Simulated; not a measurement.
**H: relaxation**

input.yaml:

```yaml
crystal:
  lattice:
    - [2.60164314, -0.04521329, 0.02198776]
    - [-1.33997693, 2.4001027, 0.02224967]
    - [0.02924555, 0.05105532, 3.6220781]
  atoms:
    - { symbol: H, position: [0.232032, 0.009935, 0.309841] }
    - { symbol: H, position: [0.977203, 0.217359, 0.67923] }
    - { symbol: H, position: [0.714061, 0.733784, 0.008089] }
kpoints:
  mp_grid: { grid: [8, 7, 5], shift: [0.5, 0.0, 0.0] }
magnetization:
  spin_polarized: false
scf:
  occupations: { method: fermi_dirac }
  lower_state_search: "off"
hamiltonian:
  pseudopotentials: { kind: paw }
  xc: r2scan
basis:
  ecutwfc: 500
  fft_grid_basis: typed
relax:
  max_steps: 60
  cell: { p_target: 0.0 }
  f_tol: 0.03
output:
  forces: true
  stress: true
  eigenvalues: true
  bader: true
  populations: true
  elf: true
  write_potential: true
  volumetric_format: npy
  dos:
    e_range: [-12, 8]
    de: 0.05
    projected: { site_lists: { H: [H] } }
checkpoint:
  read: saved_state
```

Run with:

```bash
dft run input.yaml --threads 2 --pin off --max-ram 3584MiB --backend cpu --events-out ev --progress --plain --runs-dir out
```

Origin of the cell: a known structure type with other elements, at an estimated volume, so it need not be a known compound.

The smearing width isn't typed, so it takes its default of 0.1 eV.

The saved state is a converged single point of the same cell.

Steps («new basis» is an SCF on plane waves selected anew at the same cell):

```tsv
step	ΔF (meV/atom)	max force component (eV/Å)	P (GPa)	volume (Å³)	SCF iterations	step was
1	0.0	1.558	-20.06	22.39	4	accepted
2	-494.2	2.062	-18.65	19.82	5	accepted
3	-893.2	1.452	-13.79	18.26	4	accepted
4	-1064.0	0.850	-7.45	17.27	4	accepted
5	-1149.0	0.086	-2.60	16.74	4	accepted
6	-1152.0	0.006	-0.05	16.51	4	accepted
7	-1152.2	0.001	-0.49	16.52	3	accepted
8	-1152.7	0.000	-0.33	16.30	3	accepted
9	-1152.9	0.010	-0.31	16.14	3	accepted
10	-1153.2	0.048	0.10	15.34	4	accepted
11	-1153.9	0.007	0.26	15.74	3	accepted
12	-1154.3	0.000	-0.02	15.85	3	accepted
13	-1154.4	0.000	-0.01	15.82	3	accepted
14	-1154.4	0.000	0.00	15.81	3	accepted
15	-1154.0	0.000	0.00	15.81	5	new basis
```

Step 1, with forces in eV/Å:

```xyz
3
Lattice="2.602 -0.045 0.022 -1.340 2.400 0.022 0.029 0.051 3.622" Properties=species:S:1:pos:R:3:forces:R:3 pbc="T T T" step=1
H     0.599    0.029    1.128   -1.558   -0.070    0.035
H     2.271    0.512    2.487    0.737   -1.474    0.020
H     0.875    1.729    0.061    0.821    1.544   -0.054
```

Step 2, with forces in eV/Å:

```xyz
3
Lattice="2.512 -0.052 0.027 -1.302 2.319 0.018 0.036 0.049 3.442" Properties=species:S:1:pos:R:3:forces:R:3 pbc="T T T" step=2
H     0.405    0.026    1.076   -2.030   -0.298    0.040
H     2.285    0.320    2.365    0.842   -1.765    0.054
H     0.927    1.832    0.061    1.189    2.062   -0.094
```

Step 3, with forces in eV/Å:

```xyz
3
Lattice="2.481 -0.057 0.024 -1.291 2.285 0.018 0.033 0.048 3.265" Properties=species:S:1:pos:R:3:forces:R:3 pbc="T T T" step=3
H     0.239    0.002    1.025   -1.452   -0.147    0.096
H     2.322    0.171    2.244    0.655   -1.209   -0.032
H     1.004    1.960    0.050    0.797    1.356   -0.064
```

Step 4, with forces in eV/Å:

```xyz
3
Lattice="2.480 -0.055 0.022 -1.289 2.282 0.015 0.032 0.045 3.092" Properties=species:S:1:pos:R:3:forces:R:3 pbc="T T T" step=4
H     0.138   -0.006    0.979   -0.850   -0.028    0.375
H     2.368    0.090    2.119    0.431   -0.698   -0.306
H     1.057    2.047    0.042    0.419    0.725   -0.069
```

Step 5, with forces in eV/Å:

```xyz
3
Lattice="2.485 -0.051 0.013 -1.287 2.260 0.020 0.021 0.046 3.017" Properties=species:S:1:pos:R:3:forces:R:3 pbc="T T T" step=5
H    -0.022   -0.029    0.999   -0.072    0.067    0.056
H     2.431   -0.046    2.023    0.086   -0.008   -0.030
H     1.154    2.196    0.032   -0.013   -0.059   -0.025
```

Step 7, with forces in eV/Å:

```xyz
3
Lattice="2.501 -0.039 0.009 -1.285 2.247 0.021 0.016 0.046 2.966" Properties=species:S:1:pos:R:3:forces:R:3 pbc="T T T" step=7
H    -0.042   -0.013    0.985    0.000    0.001    0.001
H     2.464   -0.036    1.983    0.000    0.000   -0.001
H     1.169    2.180    0.027    0.000   -0.001   -0.001
```

Step 8, with forces in eV/Å:

```xyz
3
Lattice="2.503 -0.021 -0.011 -1.271 2.209 0.045 -0.011 0.066 2.963" Properties=species:S:1:pos:R:3:forces:R:3 pbc="T T T" step=8
H    -0.051   -0.006    0.985    0.000    0.000    0.000
H     2.448   -0.005    1.962    0.000    0.000    0.000
H     1.185    2.160    0.031    0.000    0.000    0.000
```

Step 9, with forces in eV/Å:

```xyz
3
Lattice="2.497 -0.015 -0.017 -1.262 2.189 0.054 -0.020 0.074 2.965" Properties=species:S:1:pos:R:3:forces:R:3 pbc="T T T" step=9
H    -0.055   -0.003    0.986    0.002   -0.003   -0.010
H     2.437    0.007    1.956   -0.003   -0.001    0.008
H     1.187    2.145    0.034    0.001    0.004    0.002
```

Step 10, with forces in eV/Å:

```xyz
3
Lattice="2.470 0.017 -0.065 -1.221 2.094 0.118 -0.085 0.132 2.963" Properties=species:S:1:pos:R:3:forces:R:3 pbc="T T T" step=10
H    -0.077    0.019    0.987    0.007   -0.013   -0.048
H     2.369    0.079    1.906   -0.012   -0.002    0.040
H     1.200    2.080    0.050    0.005    0.015    0.008
```

Step 11, with forces in eV/Å:

```xyz
3
Lattice="2.501 -0.007 -0.142 -1.259 2.146 0.112 -0.193 0.064 2.949" Properties=species:S:1:pos:R:3:forces:R:3 pbc="T T T" step=11
H    -0.113   -0.006    0.983    0.003   -0.001   -0.007
H     2.325    0.008    1.824   -0.002    0.001    0.005
H     1.194    2.112   -0.030   -0.001    0.000    0.002
```

Step 15, with forces in eV/Å:

```xyz
3
Lattice="2.505 -0.014 -0.108 -1.268 2.150 0.125 -0.145 0.110 2.955" Properties=species:S:1:pos:R:3:forces:R:3 pbc="T T T" step=15
H    -0.096    0.009    0.983    0.000    0.000    0.000
H     2.361    0.032    1.861    0.000    0.000    0.000
H     1.190    2.108    0.015    0.000    0.000    0.000
```

```
Free energy lowered by  : 1154.0 meV/atom
Volume change           : -29.38 %
Final pressure          : 0.00 GPa
Relaxation steps listed : 15
```

Caveats: no moments, though an odd count or open d shells may carry them; the k mesh is coarse if the cell is a metal.

The run took 45 s on 2 threads of Intel(R) Xeon(R) 6975P-C (Granite Rapids), with other jobs on the host, peak memory 0.48 GiB, from a saved density.
